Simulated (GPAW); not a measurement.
The system is As.

```
As
1.0
     4.56640    0.00000    0.00000
    -2.28320    3.95462    0.00000
     0.00000    0.00000    2.83374
As
2
Direct
  0.33333 0.66667 0.00000
  0.66666 0.33334 0.00000
```

The cell was built by a generator and needn't be a form met in nature.

| Quantity | Value |
| --- | --- |
| Program | GPAW 26.7.0 |
| Task | relaxation of cell and atoms |
| Functional | revPBE |
| Dispersion | D3 |
| Potentials or basis | the program's PAW data sets (release 1.2.1) made for this functional |
| Cutoff | 600 eV |
| Basis | pw |
| k mesh | 6 × 6 × 8 |
| Occupations | fermi-dirac, width 0.05 eV |
| Spin | no spin polarisation |

At the start: pressure -1.5 GPa; volume 25.59 Å³/atom.

**Question.** Where does the relaxation end?

**Answer.** Over 5 steps the energy falls by 7.1 meV/atom and the volume is 24.83 Å³/atom (-3.0 %); space group P6/mmm (No. 191, to 0.05 Å).

The path:
```csv
step,energy change (eV),largest force (eV/Å),pressure (GPa),volume (Å³)
1,0.0000,0.0000,-1.54,51.17
2,-0.0042,0.0000,-1.32,50.90
3,-0.0127,0.0000,0.49,49.22
4,-0.0142,0.0000,-0.09,49.71
5,-0.0142,0.0000,-0.02,49.65
```

Final structure:
```
As
1.0
     4.54532    0.00000    0.00000
    -2.27266    3.93636    0.00000
     0.00000    0.00000    2.77503
As
2
Direct
  0.33333 0.66667 0.00000
  0.66666 0.33334 0.00000
```

Caveat: the real-space grid changes only in steps as the cell moves; pairwise dispersion overbinds metals, which lowers pressure and volume.

The revPBE+D3 cell relaxation behind this (2 atoms in its input) took 87 s of wall time on one thread of Arm Neoverse V2. The host was shared with other jobs, which can slow a run.
